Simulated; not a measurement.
## Structure relaxation of MoPb3

The calculation used DFT PBE, scalar-relativistic, plane waves, PAW. Cutoff 420 eV, Γ-centred k mesh, Gaussian smearing, no spin polarisation in the final step.

MoPb3 was placed on the BiF3 (D0_3) structure type (Fm-3m, No. 225), with Mo in place of Bi, Pb in place of F, at a guessed volume.

```
CELL_PARAMETERS angstrom
0.00000 3.94241 3.94241
3.94241 0.00000 3.94241
3.94241 3.94241 0.00000
ATOMIC_POSITIONS crystal
Mo 0.00000 0.00000 0.00000
Pb 0.50000 0.50000 0.50000
Pb 0.25000 0.25000 0.25000
Pb 0.75000 0.75000 0.75000
```

Steps on the 4×4×4 mesh (4 atoms). 5 of 5 steps are shown, and the free energy counts from the last. Trial steps that were taken back and renewals of the plane-wave basis can be among the rows.

| step | ΔF (meV/atom) | V (Å³/atom) | P (GPa) |
| --- | --- | --- | --- |
| 1 | 143.0 | 30.64 | -7.71 |
| 2 | 3.6 | 26.37 | -1.73 |
| 3 | 0.2 | 25.35 | 0.80 |
| 4 | -0.5 | 25.66 | -0.02 |
| 5 | 0.0 | 25.66 | -0.04 |

A final relaxation ran on a 12×12×12 mesh. The relaxed crystal, Fm-3m (No. 225):

```
Mo Pb
1.0
     0.00000    3.71198    3.71198
     3.71198    0.00000    3.71198
     3.71198    3.71198    0.00000
Mo Pb
1 3
Direct
  0.00000 0.00000 0.00000
  0.50000 0.50000 0.50000
  0.25000 0.25000 0.25000
  0.75000 0.75000 0.75000
```

```
Volume per atom          : 25.57 Å³
Density                  : 11.65 g/cm³
Energy over the elements : 0.87 eV/atom
Gap on the 12×12×12 mesh : 0 eV (a metal)
```

Energies over the elements count from the elements' standard structures at the same level, with no empirical corrections.

The final run used a 12×12×12 mesh on its 4-atom cell and 0.10 eV smearing. For metals, differences of a few meV/atom aren't resolved. Spin–orbit coupling is left out.

A structure relaxed within its symmetry needn't be a true minimum.

Cost: 3 runs of about 1.5 core-minutes in all, on Arm Neoverse V1 (shared hosts).